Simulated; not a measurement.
All numbers below come from DFT PBE, scalar-relativistic, plane waves, PAW. Settings: cutoff 420 eV, Γ-centred meshes spaced at most about 0.3 Å⁻¹ (2π included), Gaussian smearing. No spin polarisation.

All energies are static (0 K, no zero-point motion).

**Question.** Which of these relaxed structures of CsH3 is the lowest in energy?
1.

Space group P-1 (No. 2). a = 4.597 Å, b = 4.597 Å, c = 8.303 Å, α = 85.00°, β = 85.10°, γ = 88.56°
```
atom  site  symmetry       x       y       z
  Cs    2i         1  0.5357  0.4628  0.2501
   H    1g        -1  0.0000  0.5000  0.5000
   H    1d        -1  0.5000  0.0000  0.0000
   H    2i         1  0.9732  0.0768  0.7039
   H    2i         1  0.0704  0.9707  0.2069
```

2.

Space group Cm (No. 8). a = 8.452 Å, b = 5.117 Å, c = 4.962 Å, α = 90.00°, β = 124.17°, γ = 90.00°
| atom | site | symmetry | x | y | z |
| --- | --- | --- | --- | --- | --- |
| Cs | 2a | m | 0.3096 | 0.5000 | 0.6889 |
| H | 2a | m | 0.8815 | 0.5000 | 0.1089 |
| H | 2a | m | 0.8191 | 0.5000 | 0.1772 |
| H | 2a | m | 0.0523 | 0.5000 | 0.9400 |

**Answer.** 2. The other, cell 1, lies 23 meV/atom higher. Counting H atoms around Cs (those within 1.25 times the shortest such distance or 1.15 times the sum of covalent radii; a plus sign parts nearer from farther groups): cell 2 has Cs 7+6; cell 1 has Cs 12. Cell 2 and cell 1 both hold H–H pairs as short as in free H₂ molecules. Origin: cell 1, invented, then shaken at random and relaxed again; cell 2, invented.

With hydrogen, zero-point motion can shift such differences by 10 meV/atom or more. Cells relaxed within their symmetry can be saddle points. Some candidate types were left out of the draw beforehand, so a known form may be missing.
